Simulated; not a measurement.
# CuO (P4/nmm): a series of runs

The runs below take CuO through band structure, with PBE+U.

All numbers are computed with an electronic-structure code; they aren't measurements. Logs are shortened: lines on timing, memory, paths and dates and some standing lists are left out, and cuts for length are marked.

**1. The crystal as given**

Symmetry: P4/nmm, No. 129, tetragonal system. Conventional cell: a = 3.175 Å, b = 3.175 Å, c = 4.650 Å, α = 90.00°, β = 90.00°, γ = 90.00°. Cu (site symmetry -4m2) is surrounded by 4 O at 2.02 Å and 4 Cu at 2.25 Å. O (site symmetry 4mm) is surrounded by 4 Cu at 2.02 Å.

The cell was built by a generator and needn't be a form met in nature.

**2. Band structure, PBE+U**

Input file input.yaml:

```yaml
crystal:
  lattice:
    - [3.1754955, 0.0, 0.0]
    - [0.0, 3.1754955, 0.0]
    - [0.0, 0.0, 4.64953187]
  atoms:
    - { symbol: Cu, position: [0.0, 0.0, 0.0] }
    - { symbol: Cu, position: [0.5, 0.5, 0.0] }
    - { symbol: O, position: [0.5, 0.0, 0.267] }
    - { symbol: O, position: [0.0, 0.5, 0.733] }
hamiltonian:
  xc: pbe
  pseudopotentials: { kind: paw }
  hubbard: { sites: [{ species: Cu, l: d, u_eff: 2.0 }] }
kpoints:
  mp_grid: { grid: [8, 8, 6] }
  band_path:
    path:
      - [[0.0, 0.0, 0.0], [0.0, 0.5, 0.0], [0.5, 0.5, 0.0], [0.0, 0.0, 0.0], [0.0, 0.0, 0.5], [0.0, 0.5, 0.5], [0.5, 0.5, 0.5], [0.0, 0.0, 0.5]]
      - [[0.0, 0.5, 0.0], [0.0, 0.5, 0.5]]
      - [[0.5, 0.5, 0.0], [0.5, 0.5, 0.5]]
    npoints: 14
scf:
  occupations: { method: fermi_dirac, width: 0.05 }
  n_extra_bands: 10
output:
  forces: true
  stress: true
  eigenvalues: true
  fatbands: false
```

Potentials or basis: built-in PAW.

The run is started by

```bash
dft run input.yaml --threads 2 --pin off --max-ram 5632MiB --backend cpu --events-out ev --progress --plain --runs-dir out
```

Output:

```text
Warning: RAYON_NUM_THREADS=2 ignored (pool sized by the plan → 2); use --threads N
Cu: projections on atomic orbitals take those of the free atom [Ne] 3s2 3p6 3d10 4s1, of charge +0.00 (hamiltonian.pseudopotentials.projection_atoms); the dataset's partial waves leave at most 2.0e-6 of an orbital's norm unspanned inside its sphere
O: projections on atomic orbitals take those of the free atom [He] 2s2 2p4, of charge +0.00 (hamiltonian.pseudopotentials.projection_atoms); the dataset's partial waves leave at most 1.9e-8 of an orbital's norm unspanned inside its sphere
scf.n_extra_bands = 10 over 25 filled bands (N_el = 50.0): the run solves 35 bands
Engine: dft, x86_64-unknown-linux-gnu
Pseudopotentials: kind: paw
Pseudopotential: Cu, paw, valence charge 19, recommended cutoff 420 eV (normal), Cu.paw
Pseudopotential: O, paw, valence charge 6, recommended cutoff 420 eV (normal), O.paw
Functional definition: PBE
  parameter kappa = 0.804
  parameter beta = 0.06672455060314922
  exchange = pbe_x(kappa = kappa, mu = beta*pi^2/3)
  correlation = pbe_c(beta = beta)
Crystal: 4 atoms, lattice volume = 46.885 Å³
Basis set: ecut = 420 eV, 935 PW (Γ), exchange–correlation on 48×48×64 points (8 copies of the dense FFT grid, shifted against one another)
Bands: 35, of which v1, the nominal top of the filled ones, is band 25 counted from 1 (24 counted from 0)
Symmetry: 16 space group operations
Space group: P4/nmm (ITA 129), of the structure as read, at distance tolerance 3.6e-5 Å
k-points: 60 of 384
Non-local potential: Cu, projectors of the file, l = 0: 3, l = 1: 2, l = 2: 3, l = 3: 1
Non-local potential: O, projectors of the file, l = 0: 2, l = 1: 2, l = 2: 1
PAW form: soft (Blöchl's): semilocal exchange-correlation on the pseudo side does not see the compensation charge
PAW one-centre angular grid: Cu, 590 points (default); XC on 64 Gauss nodes
PAW one-centre angular grid: O, 110 points (default); XC on 64 Gauss nodes
Initial density: superposition of atomic densities (chi_scale 0.1, normalization cell, long waves of neutral atoms under a Hubbard term (reshape's long-wave potential 0.24 eV rms, cloud 1.98 Å wide))
Initial wavefunctions: pseudopotential atomic-orbital guess
Functional: x = pbe(κ = 0.804, μ = 0.2195149727645171), c = pbe(β = 0.06672455060314922)
SCF iter   1: F=—  HF=-14378.993007 eV  |F-HF|=—  |Δ(HF+E_count)|=         —  Δρ=1.12e-1  dr2=6.33e0  ethr=3.10e-3  ⟨swp⟩=5.8  Hψ=8290  notcnv=0  defer=14
preconditioner: auto → LDOS  [metal: Δε(μ)=0.028 eV  Ē_g=16.218 eV  σ=0.050 eV  W_gap=0.14  n_scr=16 (ndim 8)  ℏωp=31.6 eV  f_vac=0.190  D(μ)=3.93/eV (n_scr^D=44)  β→1.0]
SCF iter   2: F=—  HF=-14380.197964 eV  |F-HF|=—  |Δ(HF+E_count)|=    1.20e0  Δρ=2.11e-1  dr2=1.10e1  ethr=3.10e-3  ⟨swp⟩=3.1  Hψ=4939  notcnv=0  defer=143  recentre
SCF iter   3: F=—  HF=-14378.396409 eV  |F-HF|=—  |Δ(HF+E_count)|=    1.80e0  Δρ=6.74e-2  dr2=2.18e0  ethr=3.10e-3  ⟨swp⟩=2.9  Hψ=4741  notcnv=0  defer=154
SCF iter   4: F=—  HF=-14378.095568 eV  |F-HF|=—  |Δ(HF+E_count)|=   3.01e-1  Δρ=4.49e-2  dr2=5.43e-1  ethr=3.10e-3  ⟨swp⟩=2.0  Hψ=2970  notcnv=0  defer=156
SCF iter   5: F=—  HF=-14378.041033 eV  |F-HF|=—  |Δ(HF+E_count)|=   5.45e-2  Δρ=1.95e-2  dr2=7.15e-2  ethr=1.09e-3  ⟨swp⟩=2.4  Hψ=3259  notcnv=0  defer=156
SCF iter   6: F=—  HF=-14378.089921 eV  |F-HF|=—  |Δ(HF+E_count)|=   4.89e-2  Δρ=1.24e-2  dr2=3.87e-2  ethr=1.43e-4  ⟨swp⟩=2.7  Hψ=3235  notcnv=0  defer=156
SCF iter   7: F=—  HF=-14378.094060 eV  |F-HF|=—  |Δ(HF+E_count)|=   4.14e-3  Δρ=5.14e-3  dr2=5.47e-3  ethr=7.74e-5  ⟨swp⟩=2.0  Hψ=2443  notcnv=0  defer=156
SCF iter   8: F=—  HF=-14378.095878 eV  |F-HF|=—  |Δ(HF+E_count)|=   1.82e-3  Δρ=3.37e-3  dr2=3.19e-3  ethr=1.09e-5  ⟨swp⟩=2.2  Hψ=2990  notcnv=0  defer=151
SCF iter   9: F=—  HF=-14378.095596 eV  |F-HF|=—  |Δ(HF+E_count)|=   2.81e-4  Δρ=2.14e-3  dr2=1.12e-3  ethr=6.38e-6  ⟨swp⟩=1.0  Hψ=2132  notcnv=0  defer=147
SCF iter  10: F=—  HF=-14378.095401 eV  |F-HF|=—  |Δ(HF+E_count)|=   1.95e-4  Δρ=1.34e-3  dr2=4.12e-4  ethr=2.23e-6  ⟨swp⟩=1.6  Hψ=2396  notcnv=0  defer=147
SCF iter  11: F=—  HF=-14378.095373 eV  |F-HF|=—  |Δ(HF+E_count)|=   2.86e-5  Δρ=5.21e-4  dr2=7.33e-5  ethr=8.24e-7  ⟨swp⟩=2.0  Hψ=2839  notcnv=0  defer=147
SCF iter  12: F=—  HF=-14378.095372 eV  |F-HF|=—  |Δ(HF+E_count)|=   7.66e-8  Δρ=4.89e-4  dr2=8.38e-5  ethr=1.47e-7  ⟨swp⟩=2.0  Hψ=2870  notcnv=0  defer=147
SCF iter  13: F=—  HF=-14378.095352 eV  |F-HF|=—  |Δ(HF+E_count)|=   2.07e-5  Δρ=2.50e-4  dr2=7.86e-6  ethr=1.47e-7  ⟨swp⟩=2.0  Hψ=2787  notcnv=0  defer=147
SCF iter  14: F=—  HF=-14378.095356 eV  |F-HF|=—  |Δ(HF+E_count)|=   3.96e-6  Δρ=1.22e-4  dr2=1.58e-6  ethr=1.57e-8  ⟨swp⟩=2.1  Hψ=2828  notcnv=0  defer=147
SCF iter  15: F=—  HF=-14378.095358 eV  |F-HF|=—  |Δ(HF+E_count)|=   1.93e-6  Δρ=5.39e-5  dr2=3.91e-7  ethr=3.16e-9  ⟨swp⟩=2.0  Hψ=2838  notcnv=0  defer=147
SCF iter  16: F=-14378.095358 eV  HF=-14378.095358 eV  |F-HF|=2.77e-8  |Δ(HF+E_count)|=   2.40e-7  Δρ=1.87e-5  dr2=3.74e-8  ethr=2.00e-10  ⟨swp⟩=9.0  Hψ=9781  notcnv=0
SCF 1 converged in 16 iterations: F = -14378.095358 eV  dr2 = 3.74e-8
NSCF: frozen V_eff on 129 k-points
SCF converged after 16 iterations
Free energy (F): -14378.095358 eV
Harris-Foulkes:  -14378.095358 eV  (|F-HF|=2.77e-8)
Internal energy: -14378.045530 eV  (E = F + TS)
E sigma→0 (E₀):  -14378.070444 eV
Entropy (-TS):   -0.049828 eV (-12.457 meV/atom)
Fermi energy:    8.447733 eV
--- Per-component energies (eV) ---
  E_band       = -1019.076160
  E_kinetic    = 942.924027
  E_local      = -12576.857641  (includes V_loc(G=0)·N_el)
  E_nonlocal   = 887.349957
  E_hartree    = 5570.317475
  E_xc         = -323.944339
  E_vxc        = -415.815621  (∫ρ·V_xc dr)
  E_hubbard    = 0.825424  (on-site DFT+U / exact-exchange correction)
  E_vhub       = -17.469607  (the Hubbard potential's part of the band-sum identity)
  E_paw        = -3644.323461  (= ΣΔE_a)
  E_vpaw       = -979.836305  (= ΣTr[D̂ρ^β])
  E_aug_tail   = 0.005545  (compensation charges beyond the density's cutoff)
  E_ewald      = -5234.342517
  E_smearing   = -0.049828  (= −TS)
  E_closure    = -0.000000  (closes the sum)
  Σ components = -14378.095358   (vs F -14378.095358, Δ=0.00e0)
--- Forces (eV/Å), atoms counted from 1 ---
  atom   1  Cu     0.00000000     0.00000000    -0.00000000
  atom   2  Cu    -0.00000000     0.00000000     0.00000000
  atom   3  O      0.00000000     0.00000000    -0.69901343
  atom   4  O     -0.00000000     0.00000000     0.69901343
  max |Σ_I F_I| component: 1.11e-16 eV/Å
--- Stress (GPa, compression-positive) ---
       29.474005       0.000000      -0.000000
        0.000000      29.474005      -0.000000
       -0.000000      -0.000000      -6.708218
  P = ⅓ Tr σ = 17.4133 GPa (174.133 kbar)
--- Band table (eV; the first three rows and the last of 60) ---
  k-point 0: bands = ["-103.4063", "-103.3506", "-60.8893", "-60.8893", "-60.7881", "-60.7403", "-60.6744", "-60.6744", "-9.8911", "-9.1283", "1.9712", "2.7703", "3.3970", "3.3970", "3.5462", "4.8757", "4.8757", "6.2512", "6.5162", "6.8452", "7.2825", "7.2825", "7.6158", "8.1902", "8.9291", "8.9291", "9.8465", "15.2681", "19.7318", "19.7318", "20.9183", "20.9220", "23.7487", "29.1163", "29.2612"]
  k-point 1: bands = ["-103.4063", "-103.3506", "-60.8893", "-60.8893", "-60.7881", "-60.7403", "-60.6744", "-60.6744", "-9.8491", "-9.1737", "2.0075", "2.7023", "3.3703", "3.3703", "3.5464", "4.9110", "4.9110", "6.2571", "6.5208", "6.8452", "7.3123", "7.3123", "7.6158", "8.0030", "8.8869", "8.8869", "10.2616", "15.0937", "19.7274", "19.7274", "21.0178", "21.1252", "23.3907", "27.6970", "28.5406"]
  k-point 2: bands = ["-103.4062", "-103.3506", "-60.8893", "-60.8893", "-60.7881", "-60.7403", "-60.6743", "-60.6743", "-9.7416", "-9.2880", "2.1220", "2.5262", "3.3205", "3.3205", "3.5467", "4.9775", "4.9775", "6.2690", "6.5115", "6.8452", "7.3792", "7.3792", "7.6158", "7.7867", "8.7956", "8.7956", "11.0234", "14.6600", "19.7197", "19.7197", "21.3185", "21.8274", "22.6465", "25.2683", "27.9223"]
  k-point 59: bands = ["-103.3808", "-103.3808", "-60.9176", "-60.9176", "-60.7634", "-60.7634", "-60.6540", "-60.6540", "-9.0828", "-9.0828", "2.6227", "2.6227", "4.3351", "4.3351", "4.6693", "4.6693", "4.8917", "4.8917", "5.7041", "5.7041", "6.4771", "6.4771", "6.5622", "6.5622", "8.0062", "8.0062", "15.2856", "15.2856", "18.0447", "18.0447", "22.0433", "22.0433", "22.6077", "22.6077", "26.7523"]
Occupation matrices written to <dir>
```

Run time: 6.8 s. Hardware: 2 threads of AMD EPYC 7B13 (Zen 3), shared host; peak memory 0.47 GiB.

What came out:

```yaml
Free_energy: -14378.0954 eV
Pressure: 17.4 GPa
Largest_force: 0.699 eV/Å
Band_gap_on_the_k_mesh: none (metal or under the smearing width)
```

Forces in eV/Å, atoms in the order of the input:
```
Cu   0.000  0.000  0.000
Cu   0.000  0.000  0.000
O    0.000  0.000 -0.699
O    0.000  0.000  0.699
```

Levels at the corners of the path, in eV from the Fermi level:
| point | band 22 | band 23 | band 24 | band 25 | band 26 | band 27 |
| --- | --- | --- | --- | --- | --- | --- |
| Γ | -1.17 | -0.83 | -0.26 | 0.48 | 0.48 | 1.40 |
| X | -2.60 | -0.28 | -0.28 | 0.00 | 0.00 | 5.54 |
| M | -1.88 | -1.67 | -1.67 | -0.57 | -0.57 | 5.92 |
| Γ | -1.17 | -0.83 | -0.26 | 0.48 | 0.48 | 1.40 |
| Z | -1.03 | -0.83 | -0.73 | 0.30 | 0.30 | 2.98 |
| R | -2.68 | 0.04 | 0.04 | 0.10 | 0.10 | 5.38 |
| A | -1.97 | -1.89 | -1.89 | -0.44 | -0.44 | 6.84 |
| Z | -1.03 | -0.83 | -0.73 | 0.30 | 0.30 | 2.98 |
| X | -2.60 | -0.28 | -0.28 | 0.00 | 0.00 | 5.54 |
| R | -2.68 | 0.04 | 0.04 | 0.10 | 0.10 | 5.38 |
| M | -1.88 | -1.67 | -1.67 | -0.57 | -0.57 | 5.92 |
| A | -1.97 | -1.89 | -1.89 | -0.44 | -0.44 | 6.84 |

Eigenvalues of the final occupation matrices:
| site | spin | trace | eigenvalues |
| --- | --- | --- | --- |
| site 1 | 1 | 4.78 | 0.92 0.92 0.98 0.98 0.98 |
| site 2 | 1 | 4.78 | 0.92 0.92 0.98 0.98 0.98 |

Caveat: the pressure holds a Pulay correction of +0.7 GPa for the finite cutoff; the run has no spin polarisation; U without spin polarisation on a metal has little footing.

**3. Band structure, PBE+U**

Changes to input.yaml since step 2:

```diff
@@ -13,3 +13,3 @@
   pseudopotentials: { kind: paw }
-  hubbard: { sites: [{ species: Cu, l: d, u_eff: 2.0 }] }
+  hubbard: { sites: [{ species: Cu, l: d, u_eff: 3.0 }] }
 kpoints:
```

Potentials or basis: built-in PAW.

The run is started by

```bash
dft run input.yaml --threads 2 --pin off --max-ram 5632MiB --backend cpu --events-out ev --progress --plain --runs-dir out
```

It took 7 s on 2 threads of AMD EPYC 7B13 (Zen 3), shared host; peak memory 0.47 GiB.

It converged, with:

```yaml
Free_energy: -14377.6942 eV
Pressure: 17.8 GPa
Largest_force: 0.583 eV/Å
Band_gap_on_the_k_mesh: none (metal or under the smearing width)
```

Forces on the atoms (eV/Å):
```
Cu   0.000  0.000  0.000
Cu   0.000  0.000  0.000
O    0.000  0.000 -0.583
O    0.000  0.000  0.583
```

Stress tensor (GPa, compression positive):
```
29.64  0.00  0.00
 0.00 29.64  0.00
 0.00  0.00 -5.79
```

Levels at the corners of the path, in eV from the Fermi level:
```
point  band 22  band 23  band 24  band 25  band 26  band 27
    Γ    -1.21    -1.02    -0.22     0.50     0.50     1.53
    X    -2.73    -0.30    -0.30     0.01     0.01     5.68
    M    -2.03    -1.72    -1.72    -0.66    -0.66     6.09
    Γ    -1.21    -1.02    -0.22     0.50     0.50     1.53
    Z    -1.06    -1.02    -0.71     0.31     0.31     3.11
    R    -2.83     0.05     0.05     0.10     0.10     5.52
    A    -2.06    -2.03    -2.03    -0.52    -0.52     7.00
    Z    -1.06    -1.02    -0.71     0.31     0.31     3.11
    X    -2.73    -0.30    -0.30     0.01     0.01     5.68
    R    -2.83     0.05     0.05     0.10     0.10     5.52
    M    -2.03    -1.72    -1.72    -0.66    -0.66     6.09
    A    -2.06    -2.03    -2.03    -0.52    -0.52     7.00
```

Eigenvalues of the final occupation matrices:
```
  site  spin  trace               eigenvalues
site 1     1   4.79  0.93 0.93 0.98 0.98 0.98
site 2     1   4.79  0.93 0.93 0.98 0.98 0.98
```

Caveat: the pressure holds a Pulay correction of +0.7 GPa for the finite cutoff; the run has no spin polarisation; U without spin polarisation on a metal has little footing.
